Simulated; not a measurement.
A crystal relaxed with r2SCAN in a PAW code has space group I-4m2 (No. 119) and a = 3.387 Å, c = 15.028 Å.

| atom | site | x | y | z |
| --- | --- | --- | --- | --- |
| B | 4e | 0.5000 | 0.5000 | 0.3238 |
| P | 2d | 0.5000 | 0.0000 | 0.2500 |
| P | 4f | 0.0000 | 0.5000 | 0.1033 |
| Xx | 2b | 0.5000 | 0.5000 | 0.0000 |

The r2SCAN gap is indirect, 0.87 eV (Γ to Γ–M (0.80 of the way from Γ)), below the direct gap of 0.98 eV at Γ. With HSE06 the valence top lies at Γ and the conduction bottom at M, 1.36 eV higher; the smallest vertical gap, at Γ, is 1.51 eV. The lowest empty level at X lies only 26 meV higher, so the place of the conduction bottom isn't settled. Meshes: r2SCAN 10×10×10, HSE06 6×6×6.

Q: Which element is Xx?
A. In
B. Tl
C. Al
D. Ga

A: C. Xx is Al: AlB2P3, ordered on the zincblende lattice (I-4m2) with 6 atoms a cell. Around B lie 4 P at 2.02 Å; around P lie 4 B at 2.02 Å; around P lie 2 B at 2.02 Å and 2 Al at 2.30 Å; around Al lie 4 P at 2.30 Å.

Simulation only: spin-unpolarised, and no claim that this is the phase found in nature.

Cost: 6 timed runs behind this (inputs of 6 atoms) took 10 s to 4.4 min of wall time each (median 79 s), on 4 threads of Arm Neoverse N1. Among them: r2SCAN single point, 22 s; r2SCAN relaxation, 1.8 min; HSE06 single point, 4 min. Each time covers all that its run computed. The hosts were shared, and the program was a development build.
